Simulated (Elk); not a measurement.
**Doping ZrC through the nuclear charge of Zr**

The nuclei carry fractional charges, and the cell as many electrons: an alchemical model of alloying.

The cell is held:

```
cell (Å)
  0.0000 2.1204 2.1204
  2.1204 0.0000 2.1204
  2.1204 2.1204 0.0000
atom  nuclear charge  fractional position
  1  40.00  0.0000 0.0000 0.0000
  2  6.00  0.5000 0.5000 0.5000
```

This is a prototype cell at a chosen volume, and whether it is the ground state is a separate question.

Computed with Elk 11.2.3 (with local patches); functional PBE, scalar-relativistic. Settings: a Γ-centred 12×12×12 k mesh, Fermi–Dirac smearing of 0.054 eV, R·Kmax = 7.5, lmax = 8, sphere radii Zr 1.90, C 1.90 bohr, no spin polarisation. Methods: all-electron APW+lo with Dirac cores.

Elk's basis wasn't converged run by run.

Atom 1 changes charge, and the electrons follow. A fractional atom takes the basis of the next heavier element. The C 1s level counts as depth below the Fermi level (valence top where gapped). N(EF) comes from the interpolated density of states, gaps from the mesh and a band path.

| charges | gap (eV) | N(EF), interpolated DOS (states/eV/atom) | sphere electrons − Z, atom 1 | interstitial electrons | C 1s (eV) |
| --- | --- | --- | --- | --- | --- |
| 39.00 (Y) | 0.00 | 0.73 | -3.484 | 3.568 | 263.46 |
| 39.50 (Y–Zr) | 0.00 | 0.37 | -3.593 | 3.647 | 263.24 |
| 39.75 (Y–Zr) | 0.00 | 0.20 | ? | 3.689 | 263.34 |
| 39.90 (Y–Zr) | 0.00 | 0.10 | -3.689 | 3.714 | 263.65 |
| 40.00 (Zr) | 0.00 | 0.08 | ? | 3.731 | 263.93 |

**Question.** Give the missing entry: row "39.75 (Y–Zr)", column "sphere electrons − Z, atom 1".

**Answer.** -3.652.

**Question.** What belongs in the row "40.00 (Zr)", column "sphere electrons − Z, atom 1"?

**Answer.** -3.712.

**Question.** Test the rigid-band picture on the row 39.90 (Y–Zr).

**Answer.** It removes 0.10 electrons a cell. With a mean N(EF) of 0.18 states/eV a cell, rigid bands would move the Fermi level by -0.56 eV. The C 1s level deepens by -0.28 eV. The two needn't agree, since the added charge also shifts the potential at the watched atom.

Run times: 5 timed runs behind this (inputs of 2 atoms) needed 20 to 25 s of wall time each (median 21 s), on one thread of Arm Neoverse V1. Launch command: `OMP_NUM_THREADS=1 elk`. The hosts were shared, so the times are rough.
